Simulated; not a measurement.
Structure: an ordered 8-atom cell of B4SbP3 on the zincblende lattice (Cm), at its r2SCAN minimum. It is monoclinic, Cm (No. 8); a = 11.047 Å, b = 3.329 Å, c = 5.792 Å, β = 99.9° in the conventional setting, 13.11 Å³ an atom. Around P lie 4 B at 1.96–2.05 Å; around P lie 4 B at 1.94–2.03 Å; around P lie 4 B at 1.91–2.01 Å; around Sb lie 4 B at 2.16–2.24 Å and 2 Sb at 3.33 Å; around B lie 3 P at 2.02 Å and 1 Sb at 2.24 Å; around B lie 4 P at 2.01–2.05 Å; around B lie 3 P at 1.96–1.98 Å and 1 Sb at 2.21 Å; around B lie 2 P at 1.91–1.94 Å and 2 Sb at 2.16 Å.

```cif
data_structure
_symmetry_space_group_name_H-M 'Cm'
_symmetry_Int_Tables_number 8
_cell_length_a 11.0471
_cell_length_b 3.3286
_cell_length_c 5.7920
_cell_angle_alpha 90.000
_cell_angle_beta 99.901
_cell_angle_gamma 90.000
_cell_volume 209.81
loop_
_atom_site_label
_atom_site_type_symbol
_atom_site_symmetry_multiplicity
_atom_site_Wyckoff_symbol
_atom_site_fract_x
_atom_site_fract_y
_atom_site_fract_z
_atom_site_occupancy
P1 P 2 a 0.49524 0.50000 0.99142 1
P2 P 2 a 0.00167 0.50000 0.50684 1
P3 P 2 a 0.25205 0.00000 0.74843 1
Sb1 Sb 2 a 0.25004 0.50000 0.25129 1
B1 B 2 a 0.04453 0.50000 0.18191 1
B2 B 2 a 0.06743 0.00000 0.68766 1
B3 B 2 a 0.31543 0.50000 0.91230 1
B4 B 2 a 0.32362 0.00000 0.47016 1
```

3 runs of the program on this cell differ in the functional (and in the settings that go with it). Levels are in eV from each run's valence top; v1 is the last filled band, c1 the first empty one.

Run A, mean stress -1.5 GPa (compression positive):
```
point     v5     v3     v1    c1    c2    c3
    Γ  -2.59  -0.70   0.00  2.97  3.37  4.00
    C  -5.36  -4.15  -2.64  3.21  3.41  4.24
   Y₂  -2.41  -2.19  -0.48  2.00  2.40  3.91
```

Run B, mean stress 0.0 GPa (compression positive):
```
point     v5     v3     v1    c1    c2    c3
    Γ  -2.49  -0.69   0.00  1.72  2.11  2.66
    C  -5.10  -3.97  -2.56  2.00  2.19  2.99
   Y₂  -2.34  -2.12  -0.48  0.80  1.23  2.64
```

Run C, mean stress -1.4 GPa (compression positive):
```
point     v5     v3     v1    c1    c2    c3
    Γ  -2.57  -0.71   0.00  2.27  2.67  3.30
    C  -5.29  -4.11  -2.61  2.52  2.72  3.55
   Y₂  -2.39  -2.17  -0.47  1.31  1.70  3.21
```

Problem. Match the runs to r2SCAN, HSE06, PBE0.

Solution. A is PBE0, B is r2SCAN, C is HSE06. In order of the gap: r2SCAN 0.72, HSE06 1.23, PBE0 1.91 eV. The stress vanishes for r2SCAN, which relaxed the cell.

(Calculated; spin-unpolarised; the phase may be known or hypothetical.)

Spin-orbit coupling is left out, which matters wherever the heavy atoms make up the band edges.

The program warns that its thresholds are loose for a hybrid's stress.

The meshes of the hybrids are coarse, so their gaps aren't converged to the digits shown.

Wall-clock times with 8 atoms in the input: PBE band structure, 5.1 s; r2SCAN single point, 6.8 s; PBE relaxation, 24 s; r2SCAN relaxation, 26 s; HSE06 single point, 72 s; PBE0 single point, 84 s. They ran on 4 threads of Intel Xeon 6975P-C (Granite Rapids). Launch command: `dft run input.yaml --threads 4 --pin off --max-ram 6451MiB --backend cpu --events-out ev --progress --plain --runs-dir out`. Each time covers all that its run computed. The hosts were shared, and the program was a development build.
